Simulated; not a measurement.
A 10-atom cell of YScO3 built on A-La2O3 (relaxed group P2_1/m) at its r2SCAN geometry, run at 4 levels of theory. Values at 0 K without nuclear motion; no magnetic order is allowed, and the phase may be a hypothetical one.

The PBE+SOC input:
```yaml
crystal:
  lattice:
    - [5.929401375, 0.0, 0.4241776147]
    - [0.0, 3.8152880756, 0.0]
    - [0.4812426744, 0.0, 5.861711426]
  atoms:
    - { symbol: "Y", position: [0.7521878258, 0.75, 0.0547610646] }
    - { symbol: "Y", position: [0.2478121742, 0.25, 0.9452389354] }
    - { symbol: O, position: [0.3524743434, 0.75, 0.1222846492] }
    - { symbol: O, position: [0.6475256566, 0.25, 0.8777153508] }
    - { symbol: O, position: [0.0648644571, 0.75, 0.78093488] }
    - { symbol: Sc, position: [0.7130781634, 0.25, 0.5338128663] }
    - { symbol: Sc, position: [0.2869218366, 0.75, 0.4661871337] }
    - { symbol: O, position: [0.3545059538, 0.25, 0.5513491951] }
    - { symbol: O, position: [0.6454940462, 0.75, 0.4486508049] }
    - { symbol: O, position: [-0.0648644571, 0.25, 0.21906512] }
kpoints:
  mp_grid: { grid: [4, 6, 4] }
  band_path:
    path:
      - [0.0, 0.0, 0.0]
      - [0.0, 0.5, 0.0]
      - [0.5, 0.5, 0.0]
      - [0.5, 0.0, 0.0]
      - [0.5, 0.0, 0.5]
      - [0.5, 0.5, 0.5]
      - [0.0, 0.5, 0.5]
      - [0.0, 0.0, 0.5]
      - [-0.5, 0.270833, 0.0]
    npoints: 1
hamiltonian:
  xc: pbe
scf:
  occupations: { method: fixed }
  n_extra_bands: 12
magnetization:
  noncollinear: true
  spin_orbit: true
output:
  forces: true
  stress: true
  eigenvalues: true
```

Main results, then, where recorded, the levels near the gap in eV from the Fermi energy (columns number the bands from 0), one row a point of the path (Γ, Z, D, B, A, E, C₂, Y₂, D–B (0.46)):
```
Crystal: 10 atoms, lattice volume = 131.827 Å³
Symmetry: 4 space group operations + 4 with time reversal
Magnetic group: BNS 11.51 (UNI 58)
```
```
Basis set: ecut = 420 eV, 2603 PW (Γ)
k-points: 40 of 96
SCF converged after 10 iterations
Free energy (F): -15395.012427 eV
Fermi energy:    8.458452 eV
--- Forces (eV/Å), atoms counted from 1 ---
  atom   1  Y       0.01180      0.00000    -0.00439
  atom   2  Y     -0.01180      0.00000      0.00439
  atom   3  O     -0.01458      0.00000    -0.03775
  atom   4  O       0.01458      0.00000      0.03775
  atom   5  O     -0.04452      0.00000      0.00625
  atom   6  Sc      0.04463      0.00000      0.01148
  atom   7  Sc    -0.04463      0.00000    -0.01148
  atom   8  O     -0.03229      0.00000      0.01833
  atom   9  O       0.03229      0.00000    -0.01833
  atom  10  O       0.04452      0.00000    -0.00625
--- Stress (GPa, compression-positive) ---
        2.438078       0.000000       0.017401
        0.000000       2.713342       0.000000
        0.017401       0.000000       2.601741
  P = ⅓ Tr σ = 2.5844 GPa (25.844 kbar)
```
```tsv
band_70	band_71	band_72	band_73	band_74	band_75	band_76	band_77	band_78	band_79	band_80	band_81	band_82	band_83	band_84	band_85
-0.698	-0.698	-0.644	-0.644	-0.430	-0.430	-0.125	-0.125	-0.008	-0.008	4.232	4.232	4.738	4.738	5.213	5.213
-1.040	-1.040	-0.700	-0.700	-0.700	-0.700	-0.426	-0.426	-0.426	-0.426	4.364	4.364	4.364	4.364	4.656	4.656
-0.805	-0.805	-0.508	-0.508	-0.508	-0.508	-0.244	-0.244	-0.244	-0.244	4.407	4.407	4.407	4.407	5.056	5.056
-0.689	-0.689	-0.646	-0.646	-0.369	-0.369	-0.227	-0.227	-0.129	-0.129	5.074	5.074	5.187	5.187	5.249	5.249
-0.546	-0.546	-0.544	-0.544	-0.208	-0.208	-0.186	-0.186	-0.069	-0.069	4.669	4.669	5.030	5.030	5.390	5.390
-0.724	-0.724	-0.385	-0.385	-0.385	-0.385	-0.261	-0.261	-0.261	-0.261	4.838	4.838	4.838	4.838	5.318	5.318
-0.902	-0.902	-0.619	-0.619	-0.619	-0.619	-0.263	-0.263	-0.263	-0.263	4.654	4.654	4.654	4.654	5.081	5.081
-0.775	-0.775	-0.529	-0.529	-0.493	-0.493	-0.218	-0.218	-0.138	-0.138	4.568	4.568	4.990	4.990	5.136	5.136
-0.686	-0.686	-0.453	-0.453	-0.419	-0.419	-0.175	-0.175	0.026	0.026	4.761	4.761	4.768	4.768	5.230	5.230
```

The PBE+SOC gap is indirect, 4.21 eV (D–B (0.46 of the way from D) to Γ), below the direct gap of 4.24 eV at Γ.

Question: Another run on the same cell gave
```
Basis set: ecut = 500 eV, 3347 PW (Γ)
k-points: 40 of 96
SCF converged after 9 iterations
Free energy (F): -15434.306222 eV
Fermi energy:    8.132197 eV
--- Forces (eV/Å), atoms counted from 1 ---
  atom   1  Y     -0.00255      0.00000      0.00120
  atom   2  Y       0.00255      0.00000    -0.00120
  atom   3  O       0.00017      0.00000      0.00089
  atom   4  O     -0.00017      0.00000    -0.00089
  atom   5  O     -0.00095      0.00000    -0.00103
  atom   6  Sc      0.00016      0.00000    -0.00269
  atom   7  Sc    -0.00016      0.00000      0.00269
  atom   8  O     -0.00019      0.00000      0.00063
  atom   9  O       0.00019      0.00000    -0.00063
  atom  10  O       0.00095      0.00000      0.00103
--- Stress (GPa, compression-positive) ---
        0.026338       0.000000      -0.008876
        0.000000       0.022728       0.000000
       -0.008876       0.000000       0.012777
  P = ⅓ Tr σ = 0.0206 GPa (0.206 kbar)
```
```tsv
band_35	band_36	band_37	band_38	band_39	band_40	band_41	band_42
-0.714	-0.651	-0.439	-0.136	-0.012	4.747	5.291	5.724
-1.060	-0.705	-0.705	-0.428	-0.428	4.853	4.853	5.160
-0.826	-0.522	-0.522	-0.247	-0.247	4.900	4.900	5.568
-0.690	-0.654	-0.378	-0.242	-0.142	5.616	5.685	5.803
-0.555	-0.551	-0.215	-0.192	-0.076	5.183	5.591	5.924
-0.738	-0.392	-0.392	-0.266	-0.266	5.339	5.339	5.831
-0.915	-0.633	-0.633	-0.271	-0.271	5.153	5.153	5.586
-0.784	-0.537	-0.494	-0.226	-0.149	5.061	5.523	5.672
-0.696	-0.472	-0.434	-0.187	0.025	5.262	5.270	5.753
```
Which level of theory gave it?

Answer: It is r2SCAN, on 4×6×4; the blocks that differ from the first input, but for the band path:
```yaml
hamiltonian:
  xc: r2scan
scf:
  occupations: { method: fixed }
  n_extra_bands: 6
```
(magnetization left out)
The r2SCAN gap is indirect, 4.72 eV (D–B (0.46 of the way from D) to Γ), below the direct gap of 4.76 eV at Γ. The mean stress is close to zero (0.02 GPa).

Question: Another run on the same cell gave
```
Basis set: ecut = 420 eV, 2603 PW (Γ)
k-points: 30 of 64
hybrid outer 1: dexx = +6.734e-2 eV, tail = 1.02e-4 eV
hybrid outer 2: dexx = +3.579e-6 eV, tail = 3.42e-8 eV, Δε = 1.82e-3 eV, ΔF = 7.72e-3 eV/Å
hybrid SCF converged: 2 outer / 15 inner (+3 warm-up)
Free energy (F): -15398.436435 eV
Fermi energy:    7.456923 eV
--- Forces (eV/Å), atoms counted from 1 ---
  atom   1  Y     -0.01142      0.00000    -0.01781
  atom   2  Y       0.01142      0.00000      0.01781
  atom   3  O     -0.00333      0.00000      0.06326
  atom   4  O       0.00333      0.00000    -0.06326
  atom   5  O       0.03350      0.00000    -0.01276
  atom   6  Sc    -0.12015      0.00000    -0.05154
  atom   7  Sc      0.12015      0.00000      0.05154
  atom   8  O     -0.00624      0.00000      0.01503
  atom   9  O       0.00624      0.00000    -0.01503
  atom  10  O     -0.03350      0.00000      0.01276
--- Stress (GPa, compression-positive) ---
       -0.609689       0.000000       0.435301
        0.000000      -0.993207       0.000000
        0.435301       0.000000      -1.130717
  P = ⅓ Tr σ = -0.9112 GPa (-9.112 kbar)
```
```tsv
band_35	band_36	band_37	band_38	band_39	band_40	band_41	band_42
-0.808	-0.703	-0.498	-0.161	-0.025	5.692	6.535	6.884
-1.151	-0.767	-0.767	-0.461	-0.461	5.999	5.999	6.348
-0.922	-0.591	-0.591	-0.289	-0.289	6.074	6.074	6.792
-0.758	-0.731	-0.425	-0.301	-0.186	6.798	6.919	7.007
-0.612	-0.603	-0.251	-0.234	-0.099	6.293	6.879	7.304
-0.808	-0.441	-0.441	-0.310	-0.310	6.568	6.568	7.077
-0.993	-0.723	-0.723	-0.305	-0.305	6.342	6.342	6.808
-0.856	-0.607	-0.532	-0.275	-0.196	6.098	6.689	6.965
-0.776	-0.552	-0.509	-0.211	0.004	6.438	6.492	7.034
```
Which level of theory gave it?

Answer: It is HSE06, judged by the exchange loop and the size of the gap (a near hybrid could fit too), on 4×4×4; the blocks that differ from the first input, but for the band path:
```yaml
kpoints:
  mp_grid: { grid: [4, 4, 4] }
hamiltonian:
  xc: hse06
scf:
  occupations: { method: fixed }
  n_extra_bands: 6
```
(magnetization left out)
HSE06 gives an indirect gap of 5.69 eV, from D–B (0.46 of the way from D) to Γ; the least direct gap is 5.72 eV at Γ. With the atoms held, the mean pressure is -0.9 GPa (compression positive). (The program warns that its thresholds are loose for a hybrid's stress.)

Question: Another run on the same cell gave
```
Basis set: ecut = 420 eV, 2603 PW (Γ)
k-points: 30 of 64
hybrid outer 1: dexx = +8.765e-2 eV, tail = 1.10e-4 eV
hybrid outer 2: dexx = +3.572e-6 eV, tail = 4.90e-8 eV, Δε = 3.45e-3 eV, ΔF = 7.36e-3 eV/Å
hybrid SCF converged: 2 outer / 16 inner (+3 warm-up)
Free energy (F): -15399.022074 eV
Fermi energy:    7.063365 eV
--- Forces (eV/Å), atoms counted from 1 ---
  atom   1  Y     -0.01052      0.00000    -0.01837
  atom   2  Y       0.01052      0.00000      0.01837
  atom   3  O     -0.00346      0.00000      0.06326
  atom   4  O       0.00346      0.00000    -0.06326
  atom   5  O       0.03492      0.00000    -0.01406
  atom   6  Sc    -0.10957      0.00000    -0.04722
  atom   7  Sc      0.10957      0.00000      0.04722
  atom   8  O     -0.00715      0.00000      0.01160
  atom   9  O       0.00715      0.00000    -0.01160
  atom  10  O     -0.03492      0.00000      0.01406
--- Stress (GPa, compression-positive) ---
       -0.603590       0.000000       0.393544
        0.000000      -0.986918       0.000000
        0.393544       0.000000      -1.117116
  P = ⅓ Tr σ = -0.9025 GPa (-9.025 kbar)
```
```tsv
band_35	band_36	band_37	band_38	band_39	band_40	band_41	band_42
-0.814	-0.712	-0.499	-0.158	-0.021	6.425	7.305	7.649
-1.160	-0.775	-0.775	-0.465	-0.465	6.758	6.758	7.112
-0.928	-0.598	-0.598	-0.294	-0.294	6.835	6.835	7.561
-0.765	-0.737	-0.427	-0.304	-0.186	7.556	7.693	7.772
-0.617	-0.608	-0.253	-0.235	-0.100	7.049	7.653	8.083
-0.815	-0.445	-0.445	-0.315	-0.315	7.336	7.336	7.846
-0.999	-0.730	-0.730	-0.306	-0.306	7.104	7.104	7.578
-0.865	-0.613	-0.536	-0.276	-0.196	6.845	7.451	7.737
-0.784	-0.553	-0.515	-0.212	0.004	7.201	7.259	7.806
```
Which level of theory gave it?

Answer: It is PBE0, judged by the exchange loop and the size of the gap (a near hybrid could fit too), on 4×4×4; the blocks that differ from the first input, but for the band path:
```yaml
kpoints:
  mp_grid: { grid: [4, 4, 4] }
hamiltonian:
  xc: pbe0
scf:
  occupations: { method: fixed }
  n_extra_bands: 6
```
(magnetization left out)
PBE0 gives an indirect gap of 6.42 eV, from D–B (0.46 of the way from D) to Γ; the least direct gap is 6.45 eV at Γ. With the atoms held, the mean pressure is -0.9 GPa (compression positive). (The program warns that its thresholds are loose for a hybrid's stress.)

Small level splittings and stresses of the hybrids carry the error of their coarser meshes.

Totals of different functionals, or with and without spin-orbit coupling, can't be compared.

Only the levels marked +SOC include spin-orbit coupling.

Cost: 7 timed runs behind this (inputs of 10 atoms) took 7.8 s to 2.9 min of wall time each (median 85 s), on 4 threads of Arm Neoverse V2. Of these: PBE band structure, 7.8 s; r2SCAN single point, 13 s; r2SCAN relaxation, 85 s; PBE relaxation, 2.1 min; PBE0 single point, 2.9 min; HSE06 single point, 2.9 min. Launch command: `dft run input.yaml --threads 4 --pin off --max-ram 6451MiB --backend cpu --events-out ev --progress --plain --runs-dir out`. This isn't a like-for-like benchmark. The hosts were shared, so the times are rough. The program was a development build.
